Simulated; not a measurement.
# Notes on NbCu3Se4

```
Nb Cu Se
1.0
     5.75537    0.00000    0.00000
     0.00000    5.75537    0.00000
     0.00000    0.00000    5.75537
Nb Cu Se
1 3 4
Direct
  0.00000 0.00000 0.00000
  0.50000 0.00000 0.00000
  0.00000 0.50000 0.00000
  0.00000 0.00000 0.50000
  0.23500 0.23500 0.23500
  0.23500 0.76500 0.76500
  0.76500 0.76500 0.23500
  0.76500 0.23500 0.76500
```

The numbers come from plane-wave PAW DFT: r2SCAN, spin-orbit coupling, 500 eV, 5×5×5 Γ-centred k points, fermi-dirac occupations (width 0.1 eV). Nothing was relaxed.

The state carries no moments; the state need not be the lowest.

Task: Which orbitals make up the band edges?

Result: Within 0.7 eV of the edges, the states project mainly on Cu d (47 %) and Se p (46 %) below the gap and on Nb d (53 %) and Se p (27 %) above it.

Task: Which element gives electrons and which takes them?

Result: Bader charges in e: Nb +1.55, Cu +0.38, Se -0.67. In the mean Nb gives up most and Se takes most.

Task: Is there a gap, and of what kind?

Result: The gap is 1.66 eV, indirect (the least direct gap found is 2.21 eV). A semilocal functional usually gives too small a gap.

Task: Where is the largest force?

Result: The largest is on Se5 (and as large on other atoms): 2.11 eV/Å, components (1.22, 1.22, 1.22). It makes 180° with the line to a nearest neighbour, Nb1 at 2.34 Å, pointing away from it.

Task: Is it stable against the elements?

Result: -0.55 eV an atom against the elements' usual phases (free molecules for gases, crystals otherwise, with no correction for O₂ or N₂), so it is bound against them; other compounds may still compete. Relaxing would lower it.

Task: What does the stress say?

Result: The pressure is 4.0 GPa (compression positive), so with the atoms held at these fractions the cell would first expand; the forces are large, so a full relaxation may end otherwise.

Origin: a known structure type with other elements, at an estimated volume, so it need not be a known compound. Caveats: atoms or cell far from equilibrium; the mesh misses a band edge that the path finds.

Cost: the run behind this (8 atoms in its input) took 3.7 min of wall time on 4 threads (processor not recorded). The program was a development build.
